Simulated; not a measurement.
The calculation used DFT PBE, scalar-relativistic, plane waves, PAW. All cells share a 420 eV cutoff and Γ-centred k meshes spaced at most about 0.3 Å⁻¹ (about 0.25 or finer for metals, 2π included). No spin polarisation.

Temperature and zero-point effects are left out.

Two relaxed structures of Ga₂N:

A. Space group Fmmm (No. 69), orthorhombic, a = 2.968 Å, b = 6.366 Å, c = 9.917 Å. Ga is surrounded by 2 N at 2.01 Å and 3 Ga at 2.68–2.72 Å; N is surrounded by 4 Ga at 2.01 Å.

B. Space group C222 (No. 21), orthorhombic, a = 3.785 Å, b = 5.084 Å, c = 4.359 Å. Ga has 2 N at 2.01 Å and 2 Ga at 2.68 Å; around N lie 4 Ga at 2.01 Å.

Question: Which would you expect to be lower, and how large is the difference?

Answer: B is lower, by 288 meV/atom. A has space group Fmmm (No. 69), 15.6 Å³/atom and no gap on its mesh; B has space group C222 (No. 21), 14.0 Å³/atom and no gap. Even the lower one lies +0.03 eV/atom against the reference forms of the elements (uncorrected), a margin that errors in the energy of the gaseous reference can exceed. Both come from invented guesses. Shaken at random and relaxed again, B came back.

No dispersion correction is applied, so the spacing and binding between layers, chains or molecules are poorly described (Fmmm), and this can change margins and order among such cells. In Fmmm, C222 an odd number of electrons in the primitive cell allows no gap without spin; a larger cell or a magnetic state could open one. Cells without such a test can be saddle points.
